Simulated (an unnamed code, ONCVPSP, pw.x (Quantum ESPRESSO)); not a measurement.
# niobium (Nb): does the ONCV potential hold in the solid?

ONCVPSP 4.0.1.1 (patched build) input, shortened (lines: element, Z, core and valence counts, functional; n l f; lmax; l rc ep ncon nbas qcut; lloc lpopt rc5 dvloc0; l nproj debl; icmod fcfact rcfact), LDA (Perdew-Wang 92), scalar-relativistic:

```
  Nb 41.00    6    4  -001012      upf
    1    0    2.00
    2    0    2.00
    2    1    6.00
    3    0    2.00
    3    1    6.00
    3    2   10.00
    4    0    2.00
    4    1    6.00
    4    2    4.00
    5    0    1.00
    2
    0    2.25    0.00    3    7    4.80
    1    1.50    0.00    4    8    8.70
    2    2.35    0.00    4    9    6.50
    4    5    1.45    0.00
    0    2    3.30
    1    2    1.60
    2    2    0.60
    3    3.00    1.70
```

Atomic tests: cutoffs needed: 26 Ha and 31 Ha (the cutoffs (Ha) at which the residual kinetic energy of the hardest occupied pseudo-wave falls to 1 and 0.1 mHa per electron); ghost test: no bound ghost flagged; no localised positive-energy state flagged; configuration tests: 1 of 4 tests not solved or not reliable.

Crystal test: fcc Nb in pw.x 7.5, no spin, 14³ k-points, Fermi–Dirac smearing 0.01 Ry, cutoffs 75/300 Ry. The reference is all-electron LAPW (unnamed code) with the same functional, mesh and smearing; V0 and B0 come from Birch–Murnaghan fits to the pressures at five volumes. Errors are pseudo minus all-electron; Δ is the rms difference of the E(V) curves that follow from these fits, minima aligned, over ±6 % about the mean V0. Mesh and smearing are coarse, so the numbers serve the comparison and aren't converged zero-temperature values; the lattice is a test structure that the element need not adopt.

All-electron: a0 = 4.141 Å (V0 = 17.75 Å³/atom), B0 = 181.7 GPa.

Q: How far does the potential miss the all-electron equation of state?

A: mean pressure error (GPa): +0.32; a0 (Å): 4.143; a0 error (%): +0.06; B0 error (%): -0.1; Δ (meV/atom): 1.2. Atomic configuration tests: 1 of 4 tests not solved or not reliable.

```tsv
V (Å³/atom)	P all-electron (GPa)	P pseudo (GPa)
16.812	10.89	11.26
17.255	5.41	5.76
17.697	0.54	0.86
18.139	-3.80	-3.50
18.582	-7.66	-7.38
```

Q: At the middle volume, how do free energy and pressure move when the wave cutoff is lowered (ecutrho kept at four times it)?

A:

```tsv
cutoff (Ry)	shift of F (meV/atom)	shift of P (GPa)
34	+1719.8	-34.15
45	+450.1	-18.05
60	+28.0	-2.32
```

The run at the middle volume (104 k-points, 8 iterations) took about 12 s on one core of a shared host (Intel(R) Xeon(R) 6975P-C, 192 threads, 378 GiB, load 95).
